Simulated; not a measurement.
CuO:

```
Cu O
1.0
     3.17550    0.00000    0.00000
     0.00000    3.17550    0.00000
     0.00000    0.00000    4.64953
Cu O
2 2
Direct
  0.00000 0.00000 0.00000
  0.50000 0.50000 0.00000
  0.50000 0.00000 0.26700
  0.00000 0.50000 0.73300
```

The cell was built by a generator and needn't be a form met in nature.

* Program: an electronic-structure code
* Task: single point
* Functional: PBE
* Potentials or basis: all-electron LAPW, scalar-relativistic
* Cutoff: 410 eV (chosen from the basis error)
* Basis error allowed: 0.001 eV/atom
* k mesh: 8 × 8 × 6
* Occupations: fermi-dirac, width 0.05 eV
* Spin: no spin polarisation

On this cell: pressure 16.8 GPa; largest force 0.904 eV/Å; band gap on the k mesh none (metal or under the smearing width).

The same run follows on a disturbed copy (atoms moved at random, drawn with an rms of 0.05 Å):

```
CELL_PARAMETERS angstrom
3.17550 0.00000 0.00000
0.00000 3.17550 0.00000
0.00000 0.00000 4.64953
ATOMIC_POSITIONS crystal
Cu 0.99804 0.00095 0.99545
Cu 0.49965 0.50733 0.00178
O 0.50550 0.99608 0.26765
O 0.99782 0.50034 0.72497
```

What does the disturbed cell give?

The energy (extrapolated to zero smearing) moves by +11.2 meV/atom; pressure 15.3 GPa; largest force 1.201 eV/Å; band gap on the k mesh none (metal or under the smearing width).

Forces on the atoms (eV/Å):
```
Cu   0.100  0.189 -0.255
Cu  -0.049 -0.324  0.084
O   -0.059  0.107 -1.030
O    0.007  0.028  1.200
```

Stress tensor (GPa, compression positive):
```
 28.14   0.03  -0.24
  0.03  27.83   0.30
 -0.24   0.30 -10.17
```

Caveats: the run has no spin polarisation; semilocal functionals often make such compounds metallic where correlation or magnetic order opens a gap, which also shifts bond lengths; so large a pressure means that the cell lies far from this level's equilibrium, or that cutoff or potentials fall short (some runs).

Cost: of two timed runs behind this (PBE single point; inputs of 4 atoms), the shorter took 21 s of wall time and the longer 2.5 min, on 2 threads of AMD EPYC 7R43 (Zen 3). Launch command: `dft run input.yaml --threads 2 --pin off --max-ram 6144MiB --backend cpu --events-out ev --progress --plain --runs-dir out`. The hosts were shared, so the times are rough. The program was a development build.
